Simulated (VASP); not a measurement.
Mg2Al3:

```
Mg Al
1.0
     3.75365    0.00000    0.00000
    -1.87682    3.25075    0.00000
     0.00000    0.00000    5.99762
Mg Al
2 3
Cartesian
  1.8768 1.0836 4.5038
  0.0000 2.1672 1.4938
  1.8768 1.0836 2.1187
  0.0000 2.1672 3.8789
  0.0000 0.0000 0.0000
```

The cell was built by a generator and needn't be a form met in nature.

```yaml
Program: VASP 6.6.1
Task: relaxation of cell and atoms
Functional: PBE
Potentials_or_basis: VASP PAW PBE potentials, release 64 (Mg, Al)
Cutoff: 600 eV
k_mesh: 8 × 8 × 5
Occupations: methfessel-paxton, width 0.1 eV
Spin: no spin polarisation
```

At the start: pressure 48.4 GPa; volume 14.64 Å³/atom.

Q: Where does the relaxation end?

A: Over 29 steps the energy falls by 1237.3 meV/atom and the volume is 21.29 Å³/atom (+45.4 %); space group P-3m1 (No. 164, to 0.05 Å).

The path:
| step | energy change (eV) | largest force (eV/Å) | pressure (GPa) | volume (Å³) |
| --- | --- | --- | --- | --- |
| 1 | 0.0000 | 3.6075 | 48.36 | 73.18 |
| 2 | -5.2256 | 0.6280 | -4.22 | 130.23 |
| 3 | -5.3636 | 0.9871 | -0.63 | 116.18 |
| 4 | -5.3684 | 0.9241 | -1.33 | 118.27 |
| 5 | -5.3674 | 0.9551 | -0.99 | 117.23 |
| 6 | -5.5221 | 0.9951 | -0.90 | 115.01 |
| 7 | -5.8383 | 1.2483 | 0.48 | 108.07 |
| 8 | -4.9105 | 1.4863 | 11.36 | 92.99 |
| 9 | -5.7714 | 1.5957 | 1.66 | 105.67 |
| 10 | -5.7162 | 1.7727 | 3.87 | 101.09 |
| 11 | -5.7701 | 1.7005 | 2.60 | 103.47 |
| 12 | -5.8355 | 1.5377 | 2.51 | 103.20 |
| 13 | -5.9707 | 1.0278 | 2.45 | 102.37 |
| 14 | -5.9308 | 0.2438 | 3.66 | 100.62 |
| 15 | -6.0046 | 0.6554 | 2.68 | 101.74 |
| 16 | -6.0074 | 0.4933 | 2.81 | 101.51 |
| 17 | -6.0663 | 0.4171 | 1.96 | 102.82 |
| 18 | -6.1587 | 0.2240 | -0.18 | 106.77 |
| 19 | -6.1630 | 0.1889 | -0.59 | 107.76 |
| 20 | -6.1632 | 0.1817 | -0.68 | 107.99 |
| 21 | -6.1683 | 0.1588 | -0.45 | 107.44 |
| 22 | -6.1742 | 0.1239 | 0.14 | 106.09 |
| 23 | -6.1742 | 0.1282 | 0.21 | 105.93 |
| 24 | -6.1762 | 0.1207 | 0.17 | 106.02 |
| 25 | -6.1810 | 0.0962 | 0.05 | 106.29 |
| 26 | -6.1854 | 0.0429 | -0.16 | 106.82 |
| 27 | -6.1865 | 0.0135 | 0.06 | 106.29 |
| 28 | -6.1865 | 0.0124 | 0.05 | 106.31 |
| 29 | -6.1865 | 0.0096 | -0.01 | 106.45 |

Final structure:
```
Mg Al
1.0
     4.62570    0.00000    0.00000
    -2.31285    4.00597    0.00000
     0.00000    0.00000    5.74436
Mg Al
2 3
Direct
  0.66667 0.33333 0.85142
  0.33333 0.66667 0.14858
  0.66667 0.33333 0.36793
  0.33333 0.66667 0.63207
  0.00000 0.00000 0.00000
```

Caveat: the volume moved by over 15 % at a fixed basis, so the end points are rough.

Run time: the PBE cell relaxation behind this (5 atoms in its input) took 11 min of wall time on one MPI rank of Intel Xeon Platinum 8488C (Sapphire Rapids). Launch command: `mpirun -np 1 vasp_std > vasp.out`. The host was shared, so the time is rough.
